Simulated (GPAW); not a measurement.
# RuN (F-43m) in GPAW: further runs, part 2 of 2

GPAW 26.7.0.

## Step 3: Single point from a typed occupation, PBE+U, collinear spin, ferromagnetic start

run.py

```python
import numpy as np
from ase.io import read
from ase.units import Ha
from gpaw import PW
from gpaw.dft import DFT
from gpaw.hubbard import aoom

atoms = read('POSCAR')
atoms.set_initial_magnetic_moments([5.0, 0.0])

def hold(setup, l, U, n_smm):
    """Build the Hubbard potential of this atom from a typed occupation matrix."""
    free = setup.hubbard_u.calculate

    def calculate(setup, D_sii):
        energy, dH_sii = free(setup, D_sii)
        m = 2 * l + 1
        first = np.cumsum([0] + [2 * x + 1 for x in setup.l_j])
        blocks = [slice(first[j], first[j] + m) for j, x in enumerate(setup.l_j) if x == l]
        for s, n_mm in enumerate(n_smm):
            _, V_ii = aoom(D_sii[s], l, setup.l_j, setup.n_j, setup.N0_q)
            for i1 in blocks:
                for i2 in blocks:
                    V_ii[i1, i2] *= U / Ha / 2 * (np.eye(m) - 2 * np.array(n_mm))
            dH_sii[s] = V_ii
        return energy, dH_sii

    setup.hubbard_u.calculate = calculate
    return free

# occupation matrices [spin][m][m'] in real spherical harmonics, m = -l ... l
start = {
    0: [[[1.0, 0.0, 0.0, 0.0, 0.0],
         [0.0, 1.0, 0.0, 0.0, 0.0],
         [0.0, 0.0, 1.0, 0.0, 0.0],
         [0.0, 0.0, 0.0, 1.0, 0.0],
         [0.0, 0.0, 0.0, 0.0, 1.0]],
        [[0.0, 0.0, 0.0, 0.0, 0.0],
         [0.0, 0.0, 0.0, 0.0, 0.0],
         [0.0, 0.0, 0.0, 0.0, 0.0],
         [0.0, 0.0, 0.0, 0.0, 0.0],
         [0.0, 0.0, 0.0, 0.0, 0.0]]],
}

dft = DFT(atoms,
          mode=PW(600),
          xc='PBE',
          kpts={'size': (7, 7, 7), 'gamma': True},
          occupations={'name': 'methfessel-paxton', 'order': 0, 'width': 0.05},
          setups={0: ':d,8.0'},
          nbands=23,
          convergence={'density': 0.0001, 'energy': 1e-05},
          maxiter=120,
          symmetry={'point_group': False},
          converge=False,
          txt='gpaw.txt')
free = {a: hold(dft.setups[a], l, 8, start[a]) for a, l in {0: 2}.items()}
dft.converge(steps=8)
for a, calculate in free.items():
    dft.setups[a].hubbard_u.calculate = calculate
dft.converge()
print(f'Energy: {dft.calculate_energy():.6f} eV')
print('Forces (eV/A):')
print(dft.calculate_forces().round(4))
print('Stress (eV/A^3):', dft.calculate_stress().round(6))
print('Moments:', dft.magmoms()[1][:, 2].round(3))
dft.write_converged()
dft.write_gpw_file('gs.gpw')
for a, l in {0: 2}.items():
    setup = dft.setups[a]
    for s, D_ii in enumerate(dft.density.D_asii[a]):
        n_mm = aoom(D_ii, l, setup.l_j, setup.n_j, setup.N0_q)[0]
        print(f'atom {a} spin {s} trace {n_mm.trace():.4f} eigenvalues', *np.linalg.eigvalsh(n_mm).round(3))
        np.savetxt(f'occupation-{a}-{s}.dat', n_mm, fmt='%8.4f')
```

POSCAR

```
RuN
1.0
    0.0000000000      2.4474395000      2.4474395000
    2.4474395000      0.0000000000      2.4474395000
    2.4474395000      2.4474395000      0.0000000000
Ru N
1 1
Direct
    0.0000000000      0.0000000000      0.0000000000
    0.2500000000      0.2500000000      0.2500000000
```

Potentials or basis: GPAW PAW data sets (gpaw-data 1.2.1), pw.

Command:

```bash
$ OMP_NUM_THREADS=1 python run.py
```

gpaw.txt:

```text
Diagonalizing LCAO Hamiltonian
Converting LCAO to pw mode

           N

       Ru

Atoms  # Å, Bohr magnetons
|   | symbol |        x |        y |        z |    initial magnetic moments |
|---|--------|----------|----------|----------|-----------------------------|
| 0 |     Ru | 0.000000 | 0.000000 | 0.000000 | ( 0.0000,  0.0000,  5.0000) |
| 1 |      N | 1.223720 | 1.223720 | 1.223720 | ( 0.0000,  0.0000,  0.0000) |

Unit cell  # Å
| periodic |        x |        y |        z |  lengths |    angles |
|----------|----------|----------|----------|----------|-----------|
|      yes | 0.000000 | 2.447440 | 2.447440 | 3.461202 | 60.000000 |
|      yes | 2.447440 | 0.000000 | 2.447440 | 3.461202 | 60.000000 |
|      yes | 2.447440 | 2.447440 | 0.000000 | 3.461202 | 60.000000 |

Number of symmetries: 1
Symmetry operations  # r_c * U_cc + t_c -> r_c
|   | kind |            matrix            |
|---|------|------------------------------|
| 0 |  E   |  1, 0, 0,  0, 1, 0,  0, 0, 1 |

BZ-sampling:
  Number of BZ points: 343
  Number of IBZ points: 172

  Monkhorst-Pack size: [7, 7, 7]
  Monkhorst-Pack shift: [0, 0, 0]

K-points  # in reciprocal-cell coordinates
|     |                                coordinates |     weight |
|-----|--------------------------------------------|------------|
|   0 | (  0.00000000,   0.00000000,   0.00000000) | 0.00291545 |
|   1 | (  0.00000000,   0.00000000,   0.14285714) | 0.00583090 |
|   2 | (  0.00000000,   0.00000000,   0.28571429) | 0.00583090 |
|   3 | (  0.00000000,   0.00000000,   0.42857143) | 0.00583090 |
|   4 | (  0.00000000,   0.14285714,  -0.42857143) | 0.00583090 |
|   5 | (  0.00000000,   0.14285714,  -0.28571429) | 0.00583090 |
|   6 | (  0.00000000,   0.14285714,  -0.14285714) | 0.00583090 |
|   7 | (  0.00000000,   0.14285714,   0.00000000) | 0.00583090 |
|   8 | (  0.00000000,   0.14285714,   0.14285714) | 0.00583090 |
|   9 | (  0.00000000,   0.14285714,   0.28571429) | 0.00583090 |
| ... |                                            |            |
| 171 | (  0.42857143,   0.42857143,   0.42857143) | 0.00583090 |

Plane wave coefficients: 990
Cutoff: 600.0 eV

Spin-components: 2 (collinear spins)
Bands:           23
Projectors:      11
Spin-degeneracy: 1
Datatype:        complex128

Parallelization:
  kpt:    1
  domain: 1
  band:   1

Density:
  Valence electrons: 21.0
  Components: 2
  Grid points: [20 20 20]
  Charge: 0.0  # |e|

Potential:
  Grid points: [20 20 20]

species:
  Ru:
    name:    Ruthenium
    Z:       44.0
    valence: 16
    core:    28
    charge:  0.0  # [|e|]
    Hubbard: {U: 8.0,  # eV
              l: 2,
              scale: True}
    compensation charges:
      type: gauss
      rc: 0.39  # [Å]
      lmax: 2
    cutoffs:
      filter: 2.16  # [Å]
      core: 1.30  # [Å]
    projectors
    | kind |    occ | energy [eV] | rcut [Å] |
    |------|--------|-------------|----------|
    |   4s |  2.000 |     -76.316 |    1.281 |
    |   5s |  1.000 |      -4.236 |    1.281 |
    |   4p |  6.000 |     -46.423 |    1.286 |
    |   5p |  0.000 |      -0.913 |    1.286 |
    |   4d |  7.000 |      -5.203 |    1.254 |
    |    d |        |      22.008 |    1.254 |

    Using partial waves for Ru as LCAO basis

  N:
    name:    Nitrogen
    Z:       7.0
    valence: 5
    core:    2
    charge:  0.0  # [|e|]
    compensation charges:
      type: gauss
      rc: 0.18  # [Å]
      lmax: 2
    cutoffs:
      filter: 1.11  # [Å]
      core: 0.96  # [Å]
    projectors
    | kind |    occ | energy [eV] | rcut [Å] |
    |------|--------|-------------|----------|
    |   2s |  2.000 |     -18.583 |    0.603 |
    |   2p |  3.000 |      -7.089 |    0.529 |
    |    s |        |       8.629 |    0.603 |
    |    p |        |      20.123 |    0.529 |
    |    d |        |       0.000 |    0.577 |

    Using partial waves for N as LCAO basis

Reference energy: -124726.846487  # eV

eigensolver:
  PPCG
  Converge bands: occupied
  niter=2

density mixing:
  MSR1-Mixer
  Pratt-step length: 0.05
  Maximum mixing coefficient: 0.75
  Old densities: 10
  SVD Regularization: 0.005
  Good broyden scale: 1.0
  Trust region scale: 1.0
  Backstep threshold: 4.0
  History deletion threshold: 6.0
  Fourier metric: weight=20.0, sigma=0.015

occupation numbers:
  Methfessel-Paxton:
    width: 0.0500  # eV
    order: 0

poisson solver:
  ecut: 4800.0  # eV

xc functional:
  name: PBE with 2 nearest neighbor stencil

convergence criteria:
- Maximum integral of absolute [dens]ity change: 0.0001 electrons / valence electron
- Maximum [total energy] change in last 3 cyles: 1e-05 eV / valence electron
- Maximum integral of absolute [eigenst]ate change: 4e-08 eV^2 / valence electron
maximum number of iterations: 120

SCF iterations
|iter     | |      energy | eigst |  dens |  magmom |
|---------|-|-------------|-------|-------|---------|
|iter:   1| |  -12.836399 | +0.45 |       |  +4.9020|
|iter:   2| |  -13.077012 | -2.11 | -0.67 |  +4.9060|
|iter:   3| |  -27.151122 | -0.69 | -0.69 |  +5.0690|
|iter:   4| |  -12.349025 | -0.51 | -0.30 |  +4.5487|
|iter:   5| |  -11.872830 | -1.60 | -0.96 |  +4.5019|
|iter:   6| |  -11.817456 | -2.91 | -1.41 |  +4.5804|
|iter:   7| |  -11.903727 | -2.86 | -1.58 |  +4.6539|
convergence criteria:
- Maximum integral of absolute [dens]ity change: 0.0001 electrons / valence electron
- Maximum [total energy] change in last 3 cyles: 1e-05 eV / valence electron
- Maximum integral of absolute [eigenst]ate change: 4e-08 eV^2 / valence electron
maximum number of iterations: 120

SCF iterations
|iter     | |      energy | eigst |  dens |  magmom |
|---------|-|-------------|-------|-------|---------|
|iter:   1| |  -11.903278 | -7.12 |       |  +4.6436|
|iter:   2| |  -12.062961 | -2.93 | -2.47 |  +4.6429|
|iter:   3| |  -12.033672 | -3.53 | -1.52 |  +4.6148|
|iter:   4| |  -12.271341 | -2.18 | -1.69 |  +4.4823|
|iter:   5| |  -12.062189 | -2.08 | -1.37 |  +4.6425|
|iter:   6| |  -12.061804 | -4.78 | -1.53 |  +4.6422|
|iter:   7| |  -12.061799 | -7.09 | -1.53 |  +4.6422|
|iter:   8| |  -12.061801c| -8.30c| -1.53 |  +4.6422|
|iter:   9| |  -12.061849c| -7.79c| -1.53 |  +4.6423|
|iter:  10| |  -12.061832c| -8.59c| -1.53 |  +4.6423|
|iter:  11| |  -12.061819c| -8.90c| -1.53 |  +4.6423|
|iter:  12| |  -12.052087 | -4.73 | -1.53 |  +4.6348|
|iter:  13| |  -12.058413 | -5.15 | -1.57 |  +4.6392|
|iter:  14| |  -12.064730 | -5.23 | -1.54 |  +4.6423|
|iter:  15| |  -12.041119 | -4.02 | -1.52 |  +4.6309|
|iter:  16| |  -12.030824 | -3.67 | -1.60 |  +4.6012|
|iter:  17| |  -12.043848 | -3.80 | -1.78 |  +4.6223|
|iter:  18| |  -12.056239 | -4.40 | -1.62 |  +4.6071|
|iter:  19| |  -12.055779 | -4.68 | -1.64 |  +4.5931|
|iter:  20| |  -12.060726 | -5.72 | -1.69 |  +4.5950|
|iter:  21| |  -12.051514 | -3.12 | -1.68 |  +4.5258|
|iter:  22| |  -12.056039 | -3.65 | -2.17 |  +4.4721|
|iter:  23| |  -12.057549 | -4.94 | -2.45 |  +4.4769|
|iter:  24| |  -12.057886 | -5.29 | -2.77 |  +4.4782|
|iter:  25| |  -12.057936 | -5.87 | -3.26 |  +4.4745|
|iter:  26| |  -12.057937c| -8.00c| -3.99 |  +4.4749|
|iter:  27| |  -12.057938c| -8.48c| -4.36c|  +4.4752|
SCF steps: 27
Energy contributions relative to reference atoms: (reference = -124726.846487)

Energy contributions:
  Kinetic:          34.905305
  Coulomb:         -31.293338
  Zero:             -0.799987
  External:          0.000000
  Xc:              -14.869479
  Entropy:          -0.000878
  Spinorbit:         0.000000
  ----------------------------
  Free energy:     -12.058376
  Extrapolated:    -12.057938

Forces  # eV/Ang
|        x |        y |        z |
|----------|----------|----------|
| -0.00006 | -0.00006 | -0.00006 |  # Ru   0
|  0.00001 |  0.00001 |  0.00001 |  # N    1

Stress tensor  # eV/Ang^3
|         x |         y |         z |
|-----------|-----------|-----------|
| -0.071067 | -0.000007 | -0.000007 |
| -0.000007 | -0.071067 | -0.000007 |
| -0.000007 | -0.000007 | -0.071066 |

Total magnetic moment: (0.000000, 0.000000, 4.475175)

Local magnetic moments
|        x |        y |        z |
|----------|----------|----------|
| 0.000000 | 0.000000 | 4.068729 |  # Ru   0
| 0.000000 | 0.000000 | 0.139974 |  # N    1

Fermi level: 7.946
Eigenvalues  # (at kpt = [0.000, 0.000, 0.000])
| band index |      eig [eV] | occ [0-1] |      eig [eV] | occ [0-1] |
|------------|---------------|-----------|---------------|-----------|
|          0 |       -67.655 |     1.000 |       -64.531 |     1.000 |
|          1 |       -37.741 |     1.000 |       -34.418 |     1.000 |
|          2 |       -37.741 |     1.000 |       -34.418 |     1.000 |
|          3 |       -37.741 |     1.000 |       -34.418 |     1.000 |
|          4 |        -7.174 |     1.000 |        -6.691 |     1.000 |
|          5 |        -2.844 |     1.000 |         4.027 |     1.000 |
[... 9 lines left out ...]
|         15 |        20.124 |     0.000 |        21.245 |     0.000 |
|         16 |        20.124 |     0.000 |        21.245 |     0.000 |
|        ... |               |           |               |           |
|         22 |        27.730 |     0.000 |        31.107 |     0.000 |

No gap
No difference between direct/indirect transitions
Writing to gs.gpw (mode='')

  __  _  _
 | _ |_)|_||  |
 |__||  | ||/\| - 26.7.0

Input parameters:
  mode=PW(ecut=600.0),
  convergence={'density': 0.0001, 'energy': 1e-05},
  kpts=MonkhorstPack(size=(7, 7, 7), gamma=True),
  maxiter=120,
  nbands=23,
  occupations=Occupations(name='methfessel-paxton', order=0, width=0.05),
  setups={0: ':d,8.0'},
  symmetry=Symmetry(point_group=False),
  xc=XC(name='PBE')
# Writing to gs.gpw (mode='')
```

What came out:

- Free energy: -12.0584 eV
- Pressure: 11.4 GPa
- Band gap on the k mesh: none (metal or under the smearing width)
- Net moment: 4.48 μB per cell
- Site moments: Ru +4.07; N +0.14 μB

Eigenvalues of the final occupation matrices:
```tsv
site	spin	trace	eigenvalues
atom 1 	1	5.64	1.13 1.13 1.13 1.13 1.13
atom 1 	2	0.85	0.05 0.05 0.25 0.25 0.25
```

Caveat: the cutoff is short for stress and forces, so pressures can be off by a GPa or more; the occupation matrix was held by a function in the script for the first cycles and then freed; the end state hangs on it. The state reached can hang on the start; a lower one may exist.
